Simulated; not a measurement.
# Sn (square sheet): a single-point run

The task is a single-point run on Sn (square sheet).

Method: DFT, PBE, all-electron LAPW, scalar-relativistic.

### 1 The system as given

The structure is tetragonal, space group P4/mmm (No. 123). Conventional cell: a = 2.971 Å, b = 2.971 Å, c = 16.000 Å, α = 90.00°, β = 90.00°, γ = 90.00°. Around Sn (site symmetry 4/mmm) lie 4 Sn at 2.97 Å.

Structure file:

```
CELL_PARAMETERS angstrom
2.97079 0.00000 0.00000
0.00000 2.97079 0.00000
0.00000 0.00000 16.00000
ATOMIC_POSITIONS crystal
Sn 0.00000 0.00000 0.50000
```

### 2 The run

File input.yaml:

```yaml
crystal:
  lattice:
    - [2.9707898472, 0.0, 0.0]
    - [0.0, 2.9707898472, 0.0]
    - [0.0, 0.0, 16.0]
  atoms:
    - { symbol: Sn, position: [0.0, 0.0, 0.5] }
kpoints:
  mp_grid: { grid: [10, 10, 1] }
  band_path:
    path:
      - [0.0, 0.0, 0.0]
      - [0.0, 0.5, 0.0]
      - [0.5, 0.5, 0.0]
      - [0.0, 0.0, 0.0]
      - [0.0, 0.0, 0.5]
      - [0.0, 0.5, 0.5]
      - [0.5, 0.5, 0.5]
      - [0.0, 0.0, 0.5]
      - [0.0, 0.5, 0.0]
    npoints: 14
scf:
  occupations: { method: fixed }
  max_iter: 50
hamiltonian:
  xc: pbe
  pseudopotentials: { kind: all_electron, lapw: { basis_error: 0.001 } }
output:
  forces: true
  stress: true
  eigenvalues: true
  populations: true
efield:
  axis: 3
  amplitude: 0
  dipole_correction: true
```

On the command line:

```
> dft run input.yaml --threads 1 --pin off --max-ram 3584MiB --backend cpu --events-out ev --progress --plain --runs-dir out
```

The program printed, cut to the lines that bear on the results:

```text
Sn: projections on atomic orbitals take those of the free atom 1s2 2s2 2p6 3s2 3p6 3d10 4s2 4p6 4d10 5s2 5p2, of charge +0.00 (hamiltonian.pseudopotentials.projection_atoms)
LAPW: plane waves up to 7.622 Å⁻¹, error target 1.0e-3 eV per atom; small_component_spin mean_spin; Sn in spheres of 1.485 Å, 22 of its electrons in bands, Dirac shells []
[...]
Pseudopotentials: kind: all_electron
Pseudopotential: Sn, LAPW, valence charge 22, Koelling and Harmon's equation, gaussian nucleus
Functional definition: PBE
[...]
davidson cushion auto → on  (no smearing: the cushion is to keep the highest requested band from converging to the state above it; pin scf.eigensolver.cushion to override)
Crystal: 1 atoms, lattice volume = 141.209 Å³
Basis set: ecut = 221.34729779440843 eV, 1043 PW (Γ), exchange–correlation at level 2
Bands: 15, of which v1, the nominal top of the filled ones, is band 11 counted from 1 (10 counted from 0)
Symmetry: 8 space group operations
k-points: 21 of 100
[...]
SCF iter   1: F=—  HF=-168088.736739 eV  |F-HF|=—  |Δ(HF+E_count)|=         —  Δρ=6.78e-3  dr2=1.44e-1  ethr=6.45e-4  p=-0.000 e·Å  D=-5.68e-16 V/Å  ΔV_dip=0.00 eV  dr2_dipole=3.06e-32  V_vac-E_F(+/−)=4.49/4.49 eV  ⟨swp⟩=3.3  Hψ=2063  notcnv=0
[...]
density mixer auto → broyden: gapped, with few screened modes (density of states about μ 1.04 of a free-electron gas's, 10 screened modes)
[...]
SCF iter   7: F=-168088.717537 eV  HF=-168088.717537 eV  |F-HF|=1.75e-10  |Δ(HF+E_count)|=   3.18e-8  Δρ=7.04e-7  dr2=7.30e-10  ethr=5.90e-10  p=-0.000 e·Å  D=-8.69e-13 V/Å  ΔV_dip=0.00 eV  dr2_dipole=7.97e-24  V_vac-E_F(+/−)=3.99/3.99 eV  ⟨swp⟩=4.0  Hψ=1075  notcnv=0  defer=1
[...]
WARN: a fill by count may have filled part of one level: at k-index 20 the highest filled band, -2.184910 eV, and the lowest empty band, -2.184910 eV, stand 2.753e-14 eV apart, within the solve's uncertainty, 3.162e-4 eV. If they are one level, whatever splits it, however little, can move [...]
NSCF: frozen V_eff on 113 k-points
[...]
SCF converged after 7 iterations
Stability not checked: this state was not tested for a lower state beside it, because the mixer in use, unlike msr1, does not test its closes by its own steps (another_mixer; see scf.mixing.algorithm and scf.lower_state_search)
Free energy (F): -168088.717537 eV
[...]
E sigma→0 (E₀):  -168088.717537 eV
Fermi energy:    -0.428660 eV
Dipole field:    D = -0.000000 V/Å  (p = -0.000000 e·Å, saw-weighted, corrected)
Work function:   Φ+ = 3.9889 eV   Φ− = 3.9889 eV
Levels:          The Fermi level and band energies are counted from a zero that moves with the ramp; work functions are not
[...]
--- Forces (eV/Å), atoms counted from 1 ---
  atom   1  Sn    -0.00000000     0.00000000     0.00000000
[...]
--- Stress (GPa, compression-positive) ---
       -0.530792      -0.000000      -0.000000
       -0.000000      -0.530792      -0.000000
       -0.000000      -0.000000       0.000541
  P = ⅓ Tr σ = -0.3537 GPa (-3.537 kbar)
--- Band table (eV; the first three rows and the last of 21) ---
  k-point 0: bands = ["-130.5946", "-86.3783", "-86.3692", "-86.3692", "-22.9428", "-22.7215", "-22.5022", "-22.5022", "-22.4481", "-10.8092", "-3.0561", "2.2489", "3.4030", "3.8493", "5.8719"]
[...]
--- Löwdin populations: 1 site ---
  site symbol       q [e]
     0     Sn     49.9651
  spilling = 0.000698 (of n_electrons = 50.000000)
```

It took 20 s on 1 thread of Intel Xeon Platinum 8259CL at 2.50GHz (Skylake/Cascade Lake), shared host; peak memory 0.42 GiB.

### 3 A second look at the input

This run ends as converged, with warnings (band overlap at count, metallic iterate, unresolved pair at count). Its log warns: «a fill by count may have filled part of one level: at k-index 20 the highest filled band, -2.184910 eV, and the lowest empty band, -2.184910 eV ...»

The suspect setting: scf.occupations.method is fixed; scf.occupations.width is missing. What could go wrong: fixed occupations where they can't hold. The run converged, but that does not make its result sound.

To check: set scf.occupations.method to fermi_dirac and scf.occupations.width to 0.02.

### 4 Second run, to compare

Other changes include scf.max_iter, output requests.

input.yaml: that of step 2 with these lines changed.

```diff
@@ -22,4 +22,3 @@
 scf:
-  occupations: { method: fixed }
-  max_iter: 50
+  occupations: { method: fermi_dirac, width: 0.02 }
 hamiltonian:
@@ -32,2 +31,3 @@
   populations: true
+  dos: { projected: true, de: 0.2, e_range: [-14, 8] }
 efield:
```

On the command line:

```
> dft run input.yaml --threads 1 --pin off --max-ram 3584MiB --backend cpu --events-out ev --progress --plain --runs-dir out
```

The main lines of its log:

```text
[...]
Basis set: ecut = 221.34729779440843 eV, 1043 PW (Γ), exchange–correlation at level 2
[...]
k-points: 21 of 100
[...]
SCF iter   1: F=—  HF=-168088.905319 eV  |F-HF|=—  |Δ(HF+E_count)|=         —  Δρ=6.50e-3  dr2=1.40e-1  ethr=6.25e-4  p=-0.000 e·Å  D=-5.68e-16 V/Å  ΔV_dip=0.00 eV  dr2_dipole=6.27e-30  V_vac-E_F(+/−)=5.17/5.17 eV  ⟨swp⟩=3.4  Hψ=2064  notcnv=0
[...]
preconditioner: auto → LDOS  [insulator: Δε(μ)=0.469 eV  Ē_g=21.096 eV  σ=0.020 eV  W_gap=0.89  n_scr=10 (ndim 8)  ℏωp=11.7 eV  f_vac=0.708  D(μ)=0.89/eV (n_scr^D=4)  ε∞_Penn≈1.3  β→1.0]
[...]
SCF iter   2: F=—  HF=-168088.845313 eV  |F-HF|=—  |Δ(HF+E_count)|=   6.00e-2  Δρ=2.25e-3  dr2=4.92e-3  ethr=2.25e-5  p=0.000 e·Å  D=1.92e-14 V/Å  ΔV_dip=-0.00 eV  dr2_dipole=9.73e-28  V_vac-E_F(+/−)=4.40/4.40 eV  ⟨swp⟩=2.2  Hψ=1726  notcnv=0  defer=1
[...]
SCF iter   6: F=—  HF=-168088.846899 eV  |F-HF|=—  |Δ(HF+E_count)|=   1.06e-5  Δρ=1.29e-5  dr2=2.06e-7  ethr=2.11e-8  p=0.000 e·Å  D=1.81e-11 V/Å  ΔV_dip=-0.00 eV  dr2_dipole=3.18e-21  V_vac-E_F(+/−)=4.20/4.20 eV  ⟨swp⟩=3.0  Hψ=895  notcnv=0
SCF iter   7: F=-168088.846900 eV  HF=-168088.846900 eV  |F-HF|=2.54e-8  |Δ(HF+E_count)|=   4.20e-7  Δρ=1.99e-6  dr2=3.40e-9  ethr=9.35e-10  p=-0.000 e·Å  D=-2.43e-10 V/Å  ΔV_dip=0.00 eV  dr2_dipole=5.74e-19  V_vac-E_F(+/−)=4.20/4.20 eV  ⟨swp⟩=3.0  Hψ=893  not
[...]
SCF converged after 7 iterations
Free energy (F): -168088.846900 eV
[...]
E sigma→0 (E₀):  -168088.846210 eV
[...]
Fermi energy:    -0.722189 eV
Dipole field:    D = -0.000000 V/Å  (p = -0.000000 e·Å, saw-weighted, corrected)
[...]
  P = ⅓ Tr σ = -0.0103 GPa (-0.103 kbar)
[...]
```

Wall time 20 s (1 thread of Intel Xeon Platinum 8259CL at 2.50GHz (Skylake/Cascade Lake), shared host); peak memory 0.4 GiB.

```csv
run,ending,energy change,gap (eV),force (eV/Å),cycles,time
first try,converged,+128.7 meV/atom (σ→0),0.00,0.00,7,20 s
second try,converged,0,0.00,0.00,7,20 s
```

### 5 What came out

| quantity | value |
| --- | --- |
| first try | converged, 7 SCF cycles |
| fault in the input | fixed occupations where they can't hold |
| second try | converged, 7 SCF cycles |
| total energy | -168088.8469 eV |
| gap on the mesh | none (metal on this mesh) |
| largest force | 0.000 eV/Å |

Both runs converge, but the first lies +128.7 meV/atom from the second. Only the second answers the question as it was meant.
